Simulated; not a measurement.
Computed with DFT PBE, scalar-relativistic, plane waves, PAW. All cells share a 420 eV cutoff and Γ-centred k meshes spaced at most about 0.3 Å⁻¹ (about 0.25 or finer for metals, 2π included). No spin polarisation.

These are static total energies at zero pressure.

Two relaxed structures of LaAl3N2:

A.

```
CELL_PARAMETERS angstrom
3.12179 0.00000 0.00000
-1.56090 2.70355 0.00000
0.00000 0.00000 10.25841
ATOMIC_POSITIONS crystal
La 0.00000 0.00000 0.00000
Al 0.66667 0.33333 0.27011
Al 0.33333 0.66667 0.72989
Al 0.00000 0.00000 0.50000
N 0.33333 0.66667 0.19418
N 0.66667 0.33333 0.80582
```

B.

```
CELL_PARAMETERS angstrom
3.14473 0.00000 0.00000
-1.57237 2.72342 0.00000
0.00000 0.00000 10.56984
ATOMIC_POSITIONS crystal
La 0.00000 0.00000 0.97726
Al 0.66667 0.33333 0.23829
Al 0.00000 0.00000 0.48127
Al 0.33333 0.66667 0.71241
N 0.66667 0.33333 0.41727
N 0.33333 0.66667 0.17350
```

Question: Which would you expect to be lower, and how large is the difference?

Answer: B is lower, by 50 meV/atom. A has space group P-3m1 (No. 164), 14.4 Å³/atom and no gap on its mesh; B has space group P3m1 (No. 156), 15.1 Å³/atom and no gap. Counting N atoms around Al and La (those within 1.25 times the shortest such distance or 1.15 times the sum of covalent radii, 1.27 where that leaves under three; the shortest distance is added where it exceeds 1.18 times the sum of covalent radii; a slash parts the counts of unlike sites), A has La 6, Al 3/6 from 3.6 Å and B has La 3, Al 3/3 from 3.6 Å/4. The lower one is the more open, so pressure narrows the difference. In A, La has 6 N at 2.69 Å, 6 La at 3.12 Å and 6 Al at 3.31 Å; around Al on a site of symmetry 3m lie 3 N at 1.96 Å, 9 Al at 2.97–3.12 Å and 3 La at 3.31 Å; N has 3 Al at 1.96 Å and 3 La at 2.69 Å; 1 more site not described. In B, La has 3 N at 2.76 Å, 6 La at 3.14 Å and 6 Al at 3.30–3.34 Å; Al on its first site is surrounded by 4 N at 1.89–1.94 Å, 9 Al at 3.14–3.15 Å and 3 La at 3.30 Å; around N on its first site lie 4 Al at 1.89–1.94 Å, 9 N at 3.14–3.15 Å and 12 Al at 3.61–3.69 Å; 3 more sites not described. Both come from invented guesses.

Cells relaxed within their symmetry can be saddle points.
